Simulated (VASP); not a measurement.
Wanted: the native input for a VASP 6.6.1 run.

| Property | Result |
| --- | --- |
| Task | single point |
| Functional | PBE |
| Potentials or basis | VASP PAW PBE potentials, release 64 (Tl_d, Br) |
| Cutoff | 520 eV |
| k mesh | 4 × 4 × 4 |
| Occupations | gaussian, width 0.05 eV |
| Spin | no spin polarisation |
| Dipole correction | no |
| Further INCAR settings | ALGO = Normal; EDIFF = 1e-06; NBANDS = 17 |

The structure of TlBr lies in POSCAR:

```
TlBr
1.0
    0.0000000000      3.3879297344      3.3879297344
    3.3879297344      0.0000000000      3.3879297344
    3.3879297344      3.3879297344      0.0000000000
Tl Br
1 1
Direct
    0.0000000000      0.0000000000      0.0000000000
    0.5000000000      0.5000000000      0.5000000000
```

The cell comes from a database or a generator and needn't be the stable form of this composition.

These files were run (other wordings do the same):

INCAR

```
ALGO = Normal
EDIFF = 1E-6
ENCUT = 520
GGA = PE
ISIF = 2
ISMEAR = 0
LASPH = T
LCHARG = F
LREAL = F
LWAVE = F
NBANDS = 17
NELM = 80
PREC = Accurate
SIGMA = 0.05
```

KPOINTS

```
k-points
0
Gamma
  4 4 4
```

Potentials or basis: VASP PAW PBE potentials, release 64 (Tl_d, Br).

The run is started by

```sh
$ cat potpaw_PBE.64/Tl_d/POTCAR potpaw_PBE.64/Br/POTCAR > POTCAR
$ mpirun -np 1 vasp_std > vasp.out
```

It gave:

```yaml
Pressure: 0.0 GPa
Band_gap_on_the_k_mesh: 2.31 eV, direct
```

Caveat: spin-orbit coupling is left out, which as a rule narrows the gap of such compounds by several tenths of an eV.

It took 5.5 s on 1 thread of Intel(R) Xeon(R) 6975P-C (Granite Rapids) (shared host), peak memory 0.2 GiB.
